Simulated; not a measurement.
**Two states of Sr2MnO4**

```xyz
7
Lattice="0.0000 3.8327 0.0000 3.8327 0.0000 0.0000 1.9164 1.9164 -6.2882" Properties=species:S:1:pos:R:3 pbc="T T T"
Sr    1.9164    1.9164   -1.8387
Sr    3.8327    3.8327   -4.4495
Mn    0.0000    0.0000    0.0000
O     0.0000    1.9164    0.0000
O     1.9164    0.0000    0.0000
O     1.9164    1.9164   -4.2382
O     3.8327    3.8327   -2.0499
```

The numbers come from plane-wave PAW DFT: r2SCAN, 500 eV, 5×5×5 Γ-centred k points, fermi-dirac occupations (width 0.1 eV). Nothing was relaxed.

State A: no moments (no spin polarisation). State B: Mn3 up (collinear spin).

Which state is lower, and how do they differ?

State B is lower by 281.9 meV an atom at zero smearing; in free energy at this smearing B lies -270.5 meV an atom from A.

```csv
state,free energy (meV/atom),largest moment in a small sphere (μB),net moment (μB/cell),gap on mesh (eV),pressure (GPa),largest force (eV/Å)
A,270.5,0.00,0.00,metal,-8.9,1.17
B,0.0,2.55,3.03,0.15,-5.4,1.52
```

Origin: a known structure type with other elements, at an estimated volume, so it need not be a known compound. Caveats: semilocal functionals often miss the gap of such magnets; the k mesh is coarse if the cell is a metal; atoms or cell far from equilibrium; the gap is not wide against the smearing; odd electron count without spin polarisation, so a magnetic state may lie lower.

Time and hardware: of two timed runs behind this (inputs of 7 atoms), the shorter took 49 s of wall time and the longer 2.6 min, on one thread (processor not recorded). The program was a development build.
